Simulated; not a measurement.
Method: r²SCAN, scalar-relativistic; no spin polarisation; PAW, 500 eV, Γ-centred 6×6×4 mesh, 0.05 eV Gaussian smearing. The datasets are the program's generated set soft_2.

A compound XOF has these computed properties.

```
Space group                                           : P4/nmm (No. 129)
Conventional cell                                     : a = 3.982 Å, b = 3.982 Å, c = 6.025 Å, α = 90.00°, β = 90.00°, γ = 90.00°
Volume                                                : 15.92 Å³/atom
Band gap                                              : 4.73 eV
Smallest direct gap                                   : 5.03 eV
Bader charges                                         : X 2.18; O -1.33; F -0.85 e
f electrons (orthogonalised atomic orbitals)          : X 0.27
Formation energy from the elements (0 K, uncorrected) : -4.07 eV/atom
Bulk modulus (Birch–Murnaghan)                        : 83 GPa
Pressure derivative B0′                               : 5.1
Elastically stable                                    : no (eigenvalue of -0.4 GPa)
```

Sites: X on 2c, O on 2a, F on 2c.

**Question.** Which element is X?
A. La
B. Cs
C. Ce
D. Ba

**Answer.** A. X is La, so the compound is LaOF.

The Crystallography Open Database holds a cell of this formula and space group, from which this one stands far in volume, proportions or bonds. The database's entry of this formula in the relaxed cell's space group, P4/nmm, has axes of 4.085 × 4.085 × 5.830 Å and 16.21 Å³/atom (2015), the relaxed one 3.982 × 3.982 × 6.025 Å and 15.92.

Semilocal functionals underestimate band gaps, commonly by a third or more. No spin–orbit coupling, a notable omission for heavy elements.

Wall time of the runs with 6 atoms in the input, where recorded: r2SCAN single point, 25 s; r2SCAN fixed-volume relaxation (5 runs), 28 to 35 s each; r2SCAN elastic-constant run, 4.1 min. They ran on 4 threads of Arm Neoverse V1. Launch command: `dft run input.yaml --threads 4 --pin off --max-ram 8192MiB --backend cpu --events-out ev --progress --plain --runs-dir out`. The times give a sense of scale, and aren't a controlled comparison. The hosts were shared, so the times are rough. The program was a development build.
